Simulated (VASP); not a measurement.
Input of a VASP 6.6.1 run:

Contents of INCAR:

```
  PREC = Accurate
  ENCUT = 600
  EDIFF = 1E-7
  ISMEAR = 0
  SIGMA = 0.03
  LREAL = F
  LASPH = T
  NELM = 80
  ALGO = Normal
  ISIF = 3
  LWAVE = F
  LCHARG = F
  GGA = PE
  IVDW = 12
  IBRION = 2
  NSW = 90
  EDIFFG = -0.005
  KPAR = 2
```

Contents of KPOINTS:

```
regular mesh
0
Gamma
  9 9 3
```

Contents of POSCAR:

```
HgSe                                    
1.0
    4.0510665769      0.0000000000     -0.0000000000
   -2.0255332885      3.5083265718      0.0000000000
   -0.0000000000     -0.0000000000      9.9230019523
  Hg              Se            
     3     3
Direct
     0.3471953988072979    0.0000000000000000    0.3333333300000021
     0.0000000000008163    0.3471953988089308    0.6666666699999979
     0.6528046011918855    0.6528046011910686    0.0000000000000000
     0.2942600044980229    0.0000000000000000    0.8333333300000021
     0.0000000000003848    0.2942600044987926    0.1666666699999979
     0.7057399955015922    0.7057399955012074    0.5000000000000000
```

Potentials or basis: VASP PAW PBE potentials, release 64 (Hg, Se).

Launch:

```bash
$ cat potpaw_PBE.64/Hg/POTCAR potpaw_PBE.64/Se/POTCAR > POTCAR
$ mpirun -np 2 vasp_std > vasp.out
```

Task: Predict the relaxed cell.

Result: a = 4.048 Å, b = 4.048 Å, c = 9.931 Å, α = 90.00°, β = 90.00°, γ = 120.00°.

Task: Predict the dispersion energy per atom.

Result: -0.411 eV.

Task: Predict the space group after relaxing (to 0.05 Å).

Result: P3_121 (No. 152).

Task: What does it give for the relaxed volume?

Result: 23.49 Å³/atom.

Forces on the atoms (eV/Å):
```
Hg  -0.004  0.000  0.000
Hg   0.002 -0.003  0.000
Hg   0.002  0.003  0.000
Se   0.004  0.000  0.000
Se  -0.002  0.003  0.000
Se  -0.002 -0.003  0.000
```

Caveat: pairwise dispersion overbinds metals, which lowers pressure and volume. The run has no spin-orbit coupling, so splittings on Hg are missing.

The PBE+D3(BJ) cell relaxation behind this (6 atoms in its input) took 4.3 min of wall time on 2 MPI ranks of Intel Xeon Platinum 8175M (Skylake/Cascade Lake). The host was shared with other jobs, which can slow a run.
